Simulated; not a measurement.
Trial structures of BeH2

BeH2 was placed in 3 structures, borrowed from other compounds or built from prototypes, and relaxed with PBEsol and then r2SCAN+rVV10, symmetry kept. Energies are static, from a final single point; gaps are the least over its mesh and special points. The cells were built from prototypes, so some may not be known phases; spin polarisation is off.

| start | ends in | volume (Å³/atom) | energy, r2SCAN+rVV10 (meV/atom) | gap, r2SCAN+rVV10 (eV) | shaken (PBEsol) |
| --- | --- | --- | --- | --- | --- |
| rutile | P4_2/mnm | 5.59 | 20 | 3.99 | returns (6 atoms) |
| fluorite | Fm-3m | 5.12 | 403 | metal | falls 364 meV |
| anatase | I4_1/amd | 5.75 | 0 | 2.72 | falls 78 meV |

Energies count from the lowest cell; the last column tells what a randomly displaced small cell does when relaxed without symmetry, which tests only the distortions that fit it.

Of the symmetric cells the lowest is the one started from anatase, which ends in I4_1/amd (No. 141), 20 meV an atom below the next (rutile). With PBEsol alone and the shaken cells counted, the lowest of the cells computed is the shaken one from anatase (I-42d), about 78 meV an atom below the lowest symmetric cell, that from anatase. Other structures, not tried here, could lie lower.

The falls are PBEsol's, in meV an atom on the shaken cell's own mesh; a cell that falls isn't a minimum, and its place in the table may change once it distorts.

The cells in order of energy (the first three):
- anatase: I4_1/amd, 5.75 Å³ an atom. Be is surrounded by 6 H at 1.53–1.61 Å; H is surrounded by 3 Be at 1.53–1.61 Å.
- rutile: P4_2/mnm, 5.59 Å³ an atom. Be is surrounded by 6 H at 1.56–1.65 Å; H is surrounded by 3 Be at 1.56–1.65 Å.
- fluorite: Fm-3m, 5.12 Å³ an atom. Be has 8 H at 1.71 Å; H has 4 Be at 1.71 Å.

The lowest symmetric cell:
```
Be H
1.0
    -1.60358    1.60358    3.35480
     1.60358   -1.60358    3.35480
     1.60358    1.60358   -3.35480
Be H
2 4
Direct
  0.75000 0.25000 0.50000
  0.00000 0.00000 0.00000
  0.52157 0.02157 0.50000
  0.77157 0.77157 0.00000
  0.22843 0.22843 0.00000
  0.97843 0.47843 0.50000
```

Wall times with 3 to 6 atoms in the input: r2SCAN+rVV10 single point (3 runs), 3.1 to 5.3 s each; PBEsol relaxation (6 runs), 6.3 s to 3.7 min each; r2SCAN+rVV10 relaxation (3 runs), 5.9 to 16 s each. They ran on 2 threads of various Arm Neoverse and Intel Xeon processors. Launch command: `dft run input.yaml --threads 2 --pin off --max-ram 2211MiB --backend cpu --events-out ev --progress --plain --runs-dir out`. The times give a sense of scale, and aren't a controlled comparison. The hosts were shared with other jobs. The program was a development build.
